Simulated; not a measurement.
**CoCl2, rutile type: one geometry, two states**

An SCF can end in more than one state. Here CoCl2, rutile type, a structure type of another compound, with these elements put in, is run from each state found earlier: which lies lowest, and what else changes?

Method: DFT, PBE, with U_eff = 6.18 eV on Co d, plane waves, PAW.

### Step 1. The structure

Symmetry: P4_2/mnm, No. 136, tetragonal system. Conventional cell: a = 5.888 Å, b = 5.888 Å, c = 3.870 Å, α = 90.00°, β = 90.00°, γ = 90.00°. Around Co (site symmetry mmm) lie 6 Cl at 2.53 Å. Cl (site symmetry m2m) is surrounded by 3 Co at 2.53 Å.

The coordinates stand in the input below.

The states: A, Co1 up, Co2 down (collinear spin); B, Co1 up, Co2 up (collinear spin). Each run reads its own saved solution as saved_state.

### Step 2. State A: the run

The input, input.yaml:

```yaml
crystal:
  lattice:
    - [5.88776999, 0.0, 0.0]
    - [0.0, 5.88776999, 0.0]
    - [0.0, 0.0, 3.87033548]
  atoms:
    - { symbol: Co, position: [0.0, 0.0, 0.0], spin: 3.0 }
    - { symbol: Co, position: [0.5, 0.5, 0.5], spin: -3.0 }
    - { symbol: Cl, position: [0.304, 0.304, 0.0] }
    - { symbol: Cl, position: [0.696, 0.696, 0.0] }
    - { symbol: Cl, position: [0.804, 0.196, 0.5] }
    - { symbol: Cl, position: [0.196, 0.804, 0.5] }
kpoints:
  mp_grid: { grid: [4, 4, 6], shift: [0, 0, 0] }
  band_path:
    path:
      - [0.0, 0.0, 0.0]
      - [0.0, 0.5, 0.0]
      - [0.5, 0.5, 0.0]
      - [0.0, 0.0, 0.0]
      - [0.0, 0.0, 0.5]
      - [0.0, 0.5, 0.5]
      - [0.5, 0.5, 0.5]
      - [0.0, 0.0, 0.5]
      - [0.0, 0.5, 0.0]
      - [0.0, 0.5, 0.5]
      - [0.5, 0.5, 0.0]
    npoints: 6
magnetization:
  spin_polarized: true
scf:
  occupations: { method: fermi_dirac, width: 0.0499 }
  lower_state_search: "off"
  max_iter: 200
hamiltonian:
  pseudopotentials: { kind: paw }
  xc: pbe
  hubbard:
    projectors: all-electron-ortho-atomic
    sites: [{ species: Co, l: d, u_eff: 6.18 }]
basis:
  ecutwfc: 420
  fft_grid_basis: typed
output:
  forces: true
  stress: true
  eigenvalues: true
  bader: true
  populations: true
  elf: true
  write_potential: true
  volumetric_format: npy
  dos:
    e_range: [-12, 8]
    de: 0.05
    projected: { site_lists: { Cl: [Cl], Co: [Co] } }
checkpoint:
  read: saved_state
```

The log of the run (excerpt; [...] marks lines left out):

```text
Warning: checkpoint.read: basis.xc_grid differs: saved 1, current 2 (points along each axis for each point of the dense box; where the key is left out runs that use forces, runs that use the stress, dielectric runs by a finite field, finite-displacement phonons, runs of [...]
Warning: RAYON_NUM_THREADS=1 ignored (pool sized by the plan → 1); use --threads N
Co: projections on atomic orbitals take those of the free atom [Ne] 3s2 3p6 3d7 4s2, of charge +0.00 (hamiltonian.pseudopotentials.projection_atoms); the dataset's partial waves leave at most 1.4e-6 of an orbital's norm unspanned inside its sphere
Cl: projections on atomic orbitals take those of the free atom [Ne] 3s2 3p5, of charge +0.00 (hamiltonian.pseudopotentials.projection_atoms); the dataset's partial waves leave at most 2.1e-7 of an orbital's norm unspanned inside its sphere
[...]
Pseudopotentials: kind: paw
Pseudopotential: Co, paw, valence charge 17, recommended cutoff 420 eV (normal), Co.paw
Pseudopotential: Cl, paw, valence charge 7, recommended cutoff 420 eV (normal), Cl.paw
Functional definition: PBE
[...]
Crystal: 6 atoms, lattice volume = 134.168 Å³
Basis set: ecut = 420 eV, 2617 PW (Γ), exchange–correlation on 80×80×54 points (8 copies of the dense FFT grid, shifted against one another)
Bands: 41, of which v1, the nominal top of the filled ones, is band 31 counted from 1 (30 counted from 0)
Symmetry: 8 space group operations
Space group: Cmmm (ITA 65), of the structure as read, at distance tolerance 5.1e-5 Å
[...]
Per-site moments (μB) at R_I (Å): [(2.7441604014919347, 1.0441511471677094), (-2.7441595916725383, 1.0441511471677094), (-0.01764684638289075, 1.0441511471677094), (-0.017646846382890758, 1.0441511471677098), (0.017646544407740977, 1.0441511471677094), (0.017646544407741084, 1.0441511471677094)]
Free energy (F): -14571.246489 eV
[...]
E sigma→0 (E₀):  -14571.246489 eV
Fermi energy:    5.215251 eV
[...]
--- Forces (eV/Å), atoms counted from 1 ---
  atom   1  Co     0.00000000     0.00000000     0.00000000
  atom   2  Co    -0.00000000    -0.00000000    -0.00000000
  atom   3  Cl     0.10303797     0.10303797     0.00000000
  atom   4  Cl    -0.10303797    -0.10303797    -0.00000000
  atom   5  Cl     0.10303721    -0.10303721     0.00000000
  atom   6  Cl    -0.10303721     0.10303721    -0.00000000
[...]
--- Stress (GPa, compression-positive) ---
       -1.406763      -0.000008       0.000000
       -0.000008      -1.406763       0.000000
        0.000000       0.000000      -3.349239
  P = ⅓ Tr σ = -2.0543 GPa (-20.543 kbar)
--- Band table (eV; the first three rows and the last of 56) ---
[...]
Occupation matrices written to <dir>
--- Löwdin populations: 6 sites ---
  site symbol       q [e]    m [muB]
     0     Co     15.7653     2.7891
     1     Co     15.7653    -2.7891
     2     Cl      7.5452    -0.0283
     3     Cl      7.5452    -0.0283
     4     Cl      7.5452     0.0283
     5     Cl      7.5452     0.0283
  spilling = 0.004651 (of n_electrons = 62.000000)
--- Bader charges: 6 sites ---
  site symbol  charge [e]  shift [e]    m [muB]
     0     Co      1.2697     0.0050     2.7891
     1     Co      1.2697     0.0050    -2.7891
     2     Cl     -0.6348     0.0025    -0.0240
     3     Cl     -0.6348     0.0025    -0.0240
     4     Cl     -0.6348     0.0025     0.0240
     5     Cl     -0.6348     0.0025     0.0240
  estimated error of the sums over rays = 1.9e-4 e
```

Wall time 53 s (1 thread of an x86-64 CPU, shared host); peak memory 0.81 GiB.

### Step 3. What state A looks like

Counts of states in windows (eV from the Fermi level; tetrahedra), total and projected:

```
from    to  total    up  down  Cl p  Co s  Co d
-9.0  -8.0   4.70  2.35  2.35  0.24  0.01  4.42
-8.0  -7.0   1.64  0.82  0.82  0.15  0.01  1.44
-7.0  -6.0   3.81  1.90  1.90  0.28  0.03  3.49
-6.0  -5.0   6.21  3.10  3.10  2.30  0.45  3.36
-5.0  -4.0   3.50  1.75  1.75  2.71  0.18  0.52
-4.0  -3.0   6.84  3.42  3.42  6.14  0.08  0.48
-3.0  -2.0   9.68  4.84  4.84  9.00  0.03  0.55
-2.0  -1.0   1.60  0.80  0.80  1.55  0.00  0.04
-1.0   0.0   0.00  0.00  0.00  0.00  0.00  0.00
 0.0   1.0   0.00  0.00  0.00  0.00  0.00  0.00
 1.0   2.0   2.32  1.16  1.16  0.08  0.05  2.13
 2.0   3.0   3.77  1.89  1.89  0.32  0.09  3.27
 3.0   4.0   1.27  0.64  0.64  0.25  0.74  0.05
 4.0   5.0   2.31  1.15  1.15  0.47  1.32  0.03
```

On the mesh the valence top lies at -1.60 eV and the conduction bottom at 1.60 eV on this scale.

By element, from the tables in the log (a charge is positive for electrons lost): Löwdin charges also hold the electrons that the projection spills.

```
element  atoms  Bader charge (e)  Bader volume (Å³)  Löwdin charge (e)  Bader moment, size (μB)
     Co      2             +1.27               12.0              +1.23                     2.79
     Cl      4             -0.63               27.5              -0.55                     0.02
```

The Löwdin projection spills 0.5 % of the electrons and depends on the orbitals chosen; where it disagrees with Bader's partition, neither is an observable.

Eigenvalues of the corrected shells' occupation matrices:

```
atom  shell  spin               eigenvalues
 Co1      d    up  1.00 1.00 1.00 1.00 1.00
 Co1      d  down  0.02 0.10 0.10 1.00 1.00
 Co2      d    up  0.02 0.10 0.10 1.00 1.00
 Co2      d  down  1.00 1.00 1.00 1.00 1.00
```

The main site moments: Co1 up, Co2 down.

### Step 4. State B: the run

input.yaml, as its differences from that of step 2:

```diff
@@ -7,3 +7,3 @@
     - { symbol: Co, position: [0.0, 0.0, 0.0], spin: 3.0 }
-    - { symbol: Co, position: [0.5, 0.5, 0.5], spin: -3.0 }
+    - { symbol: Co, position: [0.5, 0.5, 0.5], spin: 3.0 }
     - { symbol: Cl, position: [0.304, 0.304, 0.0] }
@@ -14,16 +14,2 @@
   mp_grid: { grid: [4, 4, 6], shift: [0, 0, 0] }
-  band_path:
-    path:
-      - [0.0, 0.0, 0.0]
-      - [0.0, 0.5, 0.0]
-      - [0.5, 0.5, 0.0]
-      - [0.0, 0.0, 0.0]
-      - [0.0, 0.0, 0.5]
-      - [0.0, 0.5, 0.5]
-      - [0.5, 0.5, 0.5]
-      - [0.0, 0.0, 0.5]
-      - [0.0, 0.5, 0.0]
-      - [0.0, 0.5, 0.5]
-      - [0.5, 0.5, 0.0]
-    npoints: 6
 magnetization:
```

The log of the run (excerpt; [...] marks lines left out):

```text
Warning: checkpoint.read: basis.xc_grid differs: saved 1, current 2 (points along each axis for each point of the dense box; where the key is left out runs that use forces, runs that use the stress, dielectric runs by a finite field, finite-displacement phonons, runs of [...]
Warning: RAYON_NUM_THREADS=1 ignored (pool sized by the plan → 1); use --threads N
Co: projections on atomic orbitals take those of the free atom [Ne] 3s2 3p6 3d7 4s2, of charge +0.00 (hamiltonian.pseudopotentials.projection_atoms); the dataset's partial waves leave at most 1.4e-6 of an orbital's norm unspanned inside its sphere
Cl: projections on atomic orbitals take those of the free atom [Ne] 3s2 3p5, of charge +0.00 (hamiltonian.pseudopotentials.projection_atoms); the dataset's partial waves leave at most 2.1e-7 of an orbital's norm unspanned inside its sphere
[...]
[... 2 set-up lines as earlier in the session ...]
[...]
  atom   4  Cl    -0.10324589    -0.10324589    -0.00000000
  atom   5  Cl     0.10324589    -0.10324589     0.00000000
  atom   6  Cl    -0.10324589     0.10324589    -0.00000000
[...]
--- Stress (GPa, compression-positive) ---
       -1.285873       0.000000       0.000000
        0.000000      -1.285873       0.000000
        0.000000       0.000000      -3.122540
  P = ⅓ Tr σ = -1.8981 GPa (-18.981 kbar)
--- Band table (eV; the first three rows and the last of 48) ---
[...]
Occupation matrices written to <dir>
--- Löwdin populations: 6 sites ---
  site symbol       q [e]    m [muB]
     0     Co     15.7580     2.8069
     1     Co     15.7580     2.8069
     2     Cl      7.5484     0.0904
     3     Cl      7.5484     0.0904
     4     Cl      7.5484     0.0904
     5     Cl      7.5484     0.0904
  spilling = 0.004685 (of n_electrons = 62.000000)
--- Bader charges: 6 sites ---
  site symbol  charge [e]  shift [e]    m [muB]
     0     Co      1.2746     0.0049     2.8143
     1     Co      1.2746     0.0049     2.8143
     2     Cl     -0.6373     0.0025     0.0928
     3     Cl     -0.6373     0.0025     0.0928
     4     Cl     -0.6373     0.0025     0.0928
     5     Cl     -0.6373     0.0025     0.0928
  estimated error of the sums over rays = 1.9e-4 e
```

It took 42 s on 1 thread of an x86-64 CPU, shared host; peak memory 0.56 GiB.

### Step 5. What state B looks like

Counts of states in windows (eV from the Fermi level; tetrahedra), total and projected:

```
from    to  total    up  down  Cl p  Co s  Co d
-9.0  -8.0   4.29  4.29  0.00  0.23  0.01  4.02
-8.0  -7.0   2.24  2.24  0.00  0.16  0.02  2.00
-7.0  -6.0   3.78  3.48  0.30  0.27  0.03  3.45
-6.0  -5.0   5.69  1.31  4.38  2.08  0.40  3.13
-5.0  -4.0   3.61  1.59  2.02  2.67  0.22  0.63
-4.0  -3.0   7.21  3.00  4.21  6.48  0.08  0.50
-3.0  -2.0   8.80  4.19  4.60  8.21  0.03  0.47
-2.0  -1.0   2.40  1.90  0.49  2.30  0.00  0.08
-1.0   0.0   0.00  0.00  0.00  0.00  0.00  0.00
 0.0   1.0   0.00  0.00  0.00  0.00  0.00  0.00
 1.0   2.0   2.88  0.00  2.88  0.07  0.03  2.70
 2.0   3.0   3.25  0.11  3.14  0.32  0.10  2.74
 3.0   4.0   1.21  0.99  0.22  0.24  0.72  0.02
 4.0   5.0   2.27  0.89  1.38  0.47  1.31  0.04
```

On the mesh the valence top lies at -1.54 eV and the conduction bottom at 1.56 eV on this scale.

By element, from the tables in the log (a charge is positive for electrons lost): Löwdin charges also hold the electrons that the projection spills.

```
element  atoms  Bader charge (e)  Bader volume (Å³)  Löwdin charge (e)  Bader moment, size (μB)
     Co      2             +1.27               12.0              +1.24                     2.81
     Cl      4             -0.64               27.5              -0.55                     0.09
```

Löwdin charges rest on a small set of atomic orbitals that misses 0.5 % of the electrons, so they need not add up to the cell's charge and can differ from Bader's even in sign.

Occupation eigenvalues of the Hubbard shells:

```
atom  shell  spin               eigenvalues
 Co1      d    up  1.00 1.00 1.00 1.00 1.00
 Co1      d  down  0.02 0.09 0.10 1.00 1.00
 Co2      d    up  1.00 1.00 1.00 1.00 1.00
 Co2      d  down  0.02 0.09 0.10 1.00 1.00
```

The main site moments: Co1 up, Co2 up.

### Step 6. The states side by side

```
state  free energy (meV/atom)  largest site moment (μB)  size of the net moment (μB/cell)  gap (eV)  pressure (GPa)  largest force (eV/Å)  SCF cycles
    A                     0.0                      2.74                              0.00      3.20            -2.1                  0.15          11
    B                     4.7                      2.76                              6.00      3.10            -1.9                  0.15          10
```

What this shows: State A lies lowest, 4.7 meV per atom under state B. Gaps that take in a band path and gaps read on the mesh alone aren't sampled alike. Every run converged, so convergence alone does not show that a state is the lowest.

Caveats: gaps of Fe, Co and Ni magnets can come out low on these datasets.
